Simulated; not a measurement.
# YbO: a single-point run

The task is a single-point run on YbO. The structure is shown as the input types it.

Computed with an electronic-structure code (DFT PBE+U, scalar-relativistic, plane waves, PAW; settings changed, unless a step's input says otherwise).

4 further runs of the same task are left out: 1 that didn't finish, 3 set aside as unsound or not needed.

## (1) Starting point

It takes space group Fm-3m (No. 225, cubic). The conventional cell has a = 4.903 Å, b = 4.903 Å, c = 4.903 Å, α = 90.00°, β = 90.00°, γ = 90.00°. Around Yb (site symmetry m-3m) lie 6 O at 2.45 Å. O (site symmetry m-3m) is surrounded by 6 Yb at 2.45 Å.

Structure file:

```
Yb O
1.0
     0.00000    2.45173    2.45173
     2.45173    0.00000    2.45173
     2.45173    2.45173    0.00000
Yb O
1 1
Cartesian
  2.4517 2.4517 2.4517
  0.0000 0.0000 0.0000
```

## (2) The run

Input file input.yaml:

```yaml
crystal:
  lattice:
    - [0.0, 2.4517265736, 2.4517265736]
    - [2.4517265736, 0.0, 2.4517265736]
    - [2.4517265736, 2.4517265736, 0.0]
  atoms:
    - { symbol: Yb, position: [0.5, 0.5, 0.5], spin: 2.0 }
    - { symbol: O, position: [0.0, 0.0, 0.0] }
basis:
  ecutwfc: 420
kpoints:
  mp_grid: { grid: [12, 12, 12] }
hamiltonian:
  xc: pbe
  hubbard: { sites: [{ species: Yb, l: f, u_eff: 5.0 }] }
scf:
  occupations: { method: gaussian, width: 0.02 }
  max_iter: 75
output:
  forces: true
  eigenvalues: true
  stress: true
```

Launch:

```console
dft run input.yaml --threads 8 --pin off --max-ram 14336MiB --backend cpu --events-out ev --progress --plain --runs-dir out
```

**Question.** How will this run end, and is anything wrong with its input?

The run ended at the input check. The line that matters: «inconsistent input (magnetization.spin_polarized): false but per-atom `spin:`, `per_species`, `initial_magnetization`, `magnetic_field`, or `spin_locking` is set»

Starting moments are given, but spin polarisation is off.

What to do: switch spin polarisation on, or remove the moments.
